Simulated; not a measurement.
## Collinear states of TiCl2

The calculation used an electronic-structure code, DFT PBE, scalar-relativistic, plane waves, PAW.

```
CELL_PARAMETERS angstrom
6.03854 0.00000 0.00000
0.00000 6.03854 0.00000
0.00000 0.00000 3.62551
ATOMIC_POSITIONS crystal
Ti 0.00000 0.00000 0.00000
Ti 0.50000 0.50000 0.50000
Cl 0.29609 0.29609 0.00000
Cl 0.70391 0.70391 0.00000
Cl 0.79609 0.20391 0.50000
Cl 0.20391 0.79609 0.50000
```

- plane-wave cutoff: 420 eV
- Γ-centred k-mesh: 6×6×10
- occupation rule: Gaussian smearing, 0.1 eV
- list of starting moments (μB, in atom order): 1 1 0 0 0 0
- check for lower electronic states after the SCF: off

Each order was relaxed in cell and atoms. Signs run over the atoms with starting moments. Site moments are spin moments in atom-centred spheres that scale with the neighbour distance. The states are those that the runs reached from these starts; a lower one can exist.

Problem. Starts tried: no spin; ferromagnetic; antiferromagnetic in the cell, signs +-. Which state comes out lowest, and what are the moments?

Solution. The lowest state is ferromagnetic, reached from the start “ferromagnetic”, with site moments (μB) Ti +1.48 (×2).

| start | ends | energy above lowest (meV/atom) | site moments (μB) | gap on mesh (eV) | volume (Å³/atom) |
| --- | --- | --- | --- | --- | --- |
| no spin | non-magnetic | 53.7 | none over 0.05 | metal | 20.30 |
| ferromagnetic | ferromagnetic | 0.00 | Ti +1.48 (×2) | metal | 22.03 |
| antiferromagnetic in the cell, signs +- | antiferromagnetic | 24.3 | Ti +1.34, Ti -1.34 | metal | 22.05 |

Cost: 3 runs of about 8.6 core-minutes in all, on Arm Neoverse V1 (shared hosts).